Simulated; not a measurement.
LiHg: start and end of a relaxation

A trial structure of LiHg was built thus: random sheet by layer group and Wyckoff sites. Lengths were set from tabulated atomic sizes, so they are only a guess.

This is a two-dimensional sheet: the third axis spans vacuum and isn't periodic. Symmetry isn't written into the files.

start.cif

```cif
data_structure
_symmetry_space_group_name_H-M 'P 1'
_symmetry_Int_Tables_number 1
_cell_length_a 4.3338
_cell_length_b 4.3338
_cell_length_c 16.0000
_cell_angle_alpha 90.000
_cell_angle_beta 90.000
_cell_angle_gamma 90.000
_cell_volume 300.51
loop_
_atom_site_label
_atom_site_type_symbol
_atom_site_fract_x
_atom_site_fract_y
_atom_site_fract_z
_atom_site_occupancy
Li1 Li 0.00000 0.00000 0.50000 1
Li2 Li 0.50000 0.50000 0.50000 1
Hg1 Hg 0.00000 0.50000 0.54162 1
Hg2 Hg 0.50000 0.00000 0.45838 1
```

Level of theory: DFT PBE, scalar-relativistic, plane waves, PAW. Cutoff 420 eV, Gaussian smearing, Γ-centred meshes. In-plane cell and atoms relax first on a coarse mesh and then on a finer one. In metals the finer mesh still leaves noise of several meV/atom or more. The steps can't lower the symmetry of their start. No spin polarisation.

end.cif

```cif
data_structure
_symmetry_space_group_name_H-M 'P 1'
_symmetry_Int_Tables_number 1
_cell_length_a 3.7964
_cell_length_b 3.7964
_cell_length_c 31.1767
_cell_angle_alpha 90.000
_cell_angle_beta 90.000
_cell_angle_gamma 90.000
_cell_volume 449.34
loop_
_atom_site_label
_atom_site_type_symbol
_atom_site_fract_x
_atom_site_fract_y
_atom_site_fract_z
_atom_site_occupancy
Li1 Li 0.00000 0.00000 0.25660 1
Li2 Li 0.50000 0.50000 0.25660 1
Hg1 Hg 0.00000 0.50000 0.32125 1
Hg2 Hg 0.50000 0.00000 0.19195 1
```

The symmetry stays p4/nmm (No. 64). The area per atom shrinks by 23.3 %, from 4.7 to 3.6 Å². The shortest distance goes from 2.27 Å (Li–Hg) to 2.68 Å (Li–Li). The energy falls by about 0.55 eV/atom (the start's value is from the coarse mesh). The program sets the height of the box itself, so the height of the cell differs between start and end.

```
Layer group                                : p4/nmm (No. 64)
In-plane cell                              : a = 3.796 Å, b = 3.796 Å, γ = 90.0°
Area per atom                              : 3.60 Å²
Thickness between the outermost nuclei     : 4.03 Å
Energy over the elements                   : +0.10 eV/atom
Gap on the 12×12×1 mesh of the 4-atom cell : 0 eV (a metal)
```

Formation energies are uncorrected and refer to the elements' standard structures at the same level. The references include crystalline Hg. It can't be a ground state, since the elements alone are lower.

The last run used Gaussian smearing of 0.10 eV. Spin–orbit coupling, which can matter for Hg, is left out. Symmetry constrained the relaxation, so the result can be a saddle point. In all, the 5 runs took 5.6 min on 1 thread of Intel(R) Xeon(R) Platinum 8259CL CPU @ 2.50GHz (Skylake/Cascade Lake), on a shared host.
